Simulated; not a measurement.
The calculation used DFT PBE, scalar-relativistic, plane waves, PAW. Settings: cutoff 420 eV, Γ-centred meshes spaced at most about 0.3 Å⁻¹, and about 0.25 Å⁻¹ or finer for metals (2π included), Gaussian smearing. No spin polarisation.

Temperature and zero-point effects are left out.

Compare these two cells of Ba₂Hf, each relaxed at this level.

A.

```cif
data_structure
_symmetry_space_group_name_H-M 'Fd-3m:1'
_symmetry_Int_Tables_number 227
_cell_length_a 9.7167
_cell_length_b 9.7167
_cell_length_c 9.7167
_cell_angle_alpha 90.000
_cell_angle_beta 90.000
_cell_angle_gamma 90.000
_cell_volume 917.40
loop_
_atom_site_label
_atom_site_type_symbol
_atom_site_symmetry_multiplicity
_atom_site_Wyckoff_symbol
_atom_site_fract_x
_atom_site_fract_y
_atom_site_fract_z
_atom_site_occupancy
Ba1 Ba 16 c 0.12500 0.12500 0.12500 1
Hf1 Hf 8 b 0.00000 0.00000 0.50000 1
```

B.

```cif
data_structure
_symmetry_space_group_name_H-M 'P6/mmm'
_symmetry_Int_Tables_number 191
_cell_length_a 6.1980
_cell_length_b 6.1980
_cell_length_c 3.4256
_cell_angle_alpha 90.000
_cell_angle_beta 90.000
_cell_angle_gamma 120.000
_cell_volume 113.96
loop_
_atom_site_label
_atom_site_type_symbol
_atom_site_symmetry_multiplicity
_atom_site_Wyckoff_symbol
_atom_site_fract_x
_atom_site_fract_y
_atom_site_fract_z
_atom_site_occupancy
Ba1 Ba 2 d 0.33333 0.66667 0.50000 1
Hf1 Hf 1 a 0.00000 0.00000 0.00000 1
```

Question: Which would you expect to be lower, and how large is the difference?

Answer: B is lower, by 0.41 eV/atom. A has the cubic Laves (C15) type, space group Fd-3m (No. 227), 38.2 Å³/atom and no gap on its mesh; B has space group P6/mmm (No. 191), 38.0 Å³/atom and no gap. Counting all near atoms (those within 1.25 times the shortest distance at each site; a plus sign parts nearer from farther groups), A has Ba 6+6, Hf 16 and B has Ba 5+6, Hf 2+12. Even the lower one lies +0.77 eV/atom against the reference forms of the elements (uncorrected), so neither is stable at this level. Both come from invented guesses.

Spin–orbit coupling, which can matter for Hf, is left out. Cells relaxed within their symmetry can be saddle points.
